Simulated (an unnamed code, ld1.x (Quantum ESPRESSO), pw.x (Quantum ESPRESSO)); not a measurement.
**From atom to crystal: TM potential for Hg (Z = 80)**

ld1.x (Quantum ESPRESSO) 7.5 input, shortened:

```
&input
   title='Hg', zed=80., rel=1, dft='PBE', iswitch=3,
   config='[Xe] 4f14 5d10 6s2 6p0'
 /
 &inputp
   pseudotype=2, tm=.true., lloc=-2, rcloc=1.65,
   nlcc=.true., new_core_ps=.true., rcore=1.70
 /
3
6S  1  0   2.00   0.00  2.40  2.40  0.0
6P  2  1   0.00   0.00  3.60  3.60  0.0
5D  3  2  10.00   0.00  2.00  2.00  0.0
 &test
   configts(1)='5d10 6s2 6p0'
 /
```

Atomic tests: cutoffs needed: 45 Ry and 70 Ry (the cutoffs (Ry, on a coarse ladder) from which the occupation-weighted sum of valence levels, in a spherical-Bessel basis at the reference potential, stays within 10 and 1 mRy of its value at 400 Ry); ghost test: ghost state, extra bound levels that the all-electron valence spectrum of the same l lacks: s at -7.1 eV; a true bound ghost makes a file unfit for plane-wave use (spherical-Bessel basis up to 400 Ry, 20 bohr box); configuration tests: 4 of 7 tests not solved or not reliable.

Crystal test: diamond Hg in pw.x 7.5, no spin, 8³ k-points, Fermi–Dirac smearing 0.01 Ry, cutoffs 85/340 Ry. The reference is all-electron LAPW (unnamed code) with the same functional, mesh and smearing; V0 and B0 come from Birch–Murnaghan fits to the pressures at five volumes. Errors are pseudo minus all-electron; Δ is the rms difference of the E(V) curves that follow from these fits, minima aligned, over ±6 % about the mean V0. Mesh and smearing are coarse, so the numbers serve the comparison and aren't converged zero-temperature values; the lattice is a test structure that the element need not adopt.

All-electron: a0 = 7.524 Å (V0 = 53.24 Å³/atom), B0 = 0.7 GPa.

Q: How far does the potential miss the all-electron equation of state?

A: mean pressure error (GPa): -2.25. The pressure does not cross zero within the volumes sampled, so no fit is given. The largest radius (3.60 bohr) exceeds half the bond length (3.08 bohr), so the spheres overlap, which is one possible source of error among others. This is a poor potential for the solid. The pseudo pressure rises with volume over the whole range, a mechanical instability. Note: ghost state, extra bound levels that the all-electron valence spectrum of the same l lacks: s at -7.1 eV. A true bound ghost makes a file unfit for plane-wave use. Atomic configuration tests: 4 of 7 tests not solved or not reliable. The logarithmic derivative shows an extra or strongly shifted pseudo pole above the reference energy (p near 1.58 Ry).

```json
{"V (Å³/atom)": "50.873", "P all-electron (GPa)": "0.02", "P pseudo (GPa)": "-2.41"}
{"V (Å³/atom)": "52.212", "P all-electron (GPa)": "0.01", "P pseudo (GPa)": "-2.33"}
{"V (Å³/atom)": "53.551", "P all-electron (GPa)": "-0.00", "P pseudo (GPa)": "-2.26"}
{"V (Å³/atom)": "54.890", "P all-electron (GPa)": "-0.03", "P pseudo (GPa)": "-2.18"}
{"V (Å³/atom)": "56.229", "P all-electron (GPa)": "-0.05", "P pseudo (GPa)": "-2.10"}
```

Q: At the middle volume, how do free energy and pressure move when the wave cutoff is lowered (ecutrho kept at four times it)?

A:

```
cutoff (Ry)  shift of F (meV/atom)  shift of P (GPa)
         38                 +663.5            -13.87
         51                  +19.4             -0.17
         68                   +9.8             -0.07
```

The run at the middle volume (29 k-points, 13 iterations) took about 1.9 min on one core of a shared host (Intel(R) Xeon(R) Platinum 8259CL CPU @ 2.50GHz, 96 threads, 755 GiB, load 48).
